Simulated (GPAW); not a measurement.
A run of GPAW 26.7.0:

File run.py:

```python
import numpy as np
from ase.dft.bandgap import bandgap
from ase.io import read, write
from gpaw import GPAW, PW
from gpaw.response.df import DielectricFunction

atoms = read('AlCl.xyz')

calc = GPAW(mode=PW(500),
            xc='RPBE',
            kpts={'size': (7, 7, 7), 'gamma': True},
            occupations={'name': 'fermi-dirac', 'width': 0.001},
            nbands=13,
            convergence={'density': 1e-06},
            maxiter=150,
            txt='gpaw.txt')
atoms.calc = calc
energy = atoms.get_potential_energy()
calc.write('gs.gpw')
write('result.traj', atoms)
print(f'Energy: {energy:.6f} eV')
print('Fermi level:', round(calc.get_fermi_level(), 4), 'eV')
print(f'Gap: {bandgap(calc)[0]:.4f} eV, direct: {bandgap(calc, direct=True)[0]:.4f} eV')

for size in [(20, 20, 20)]:
    name = 'x'.join(str(n) for n in size)
    dense = calc.fixed_density(kpts={'size': size, 'gamma': True},
                               nbands=31, convergence={'bands': 25, 'eigenstates': 1e-7},
                               update_fermi_level=True, txt=f'dense-{name}.txt')
    dense.write(f'{name}.gpw', mode='all')
    df = DielectricFunction(f'{name}.gpw', frequencies=np.array([0.0]), hilbert=False, eta=0.001,
                            ecut=80, nbands=25, intraband=False, txt=f'df-{name}.txt')
    for xc in ['RPA']:
        for direction in ['x', 'y', 'z', [0, 1, 1], [1, 0, 1], [1, 1, 0]]:
            e0, e = df.get_macroscopic_dielectric_constant(xc=xc, direction=direction)
            print(f'{name} {xc} {direction}: {e0:.4f} without, {e:.4f} with local fields')
```

AlCl.xyz

```xyz
2
Lattice="0.0000000000 2.8486347600 2.8486347600 2.8486347600 0.0000000000 2.8486347600 2.8486347600 2.8486347600 0.0000000000" Properties=species:S:1:pos:R:3 pbc="T T T"
Al     2.8486347600      2.8486347600      2.8486347600
Cl     0.0000000000      0.0000000000      0.0000000000
```

Potentials or basis: the program's PAW data sets (release 1.2.1) made for this functional, pw.

Run with:

```sh
$ OMP_NUM_THREADS=1 python run.py
```

Hardware: 1 thread of Arm Neoverse V1, with other jobs on the host.

Q: Estimate the wall time of this run.

A: Wall time 3.1 min on 1 thread of Arm Neoverse V1, on a shared host, peak memory 0.47 GiB. Counts: scf iterations 19, plane waves 1211, bands 13, k points 20.
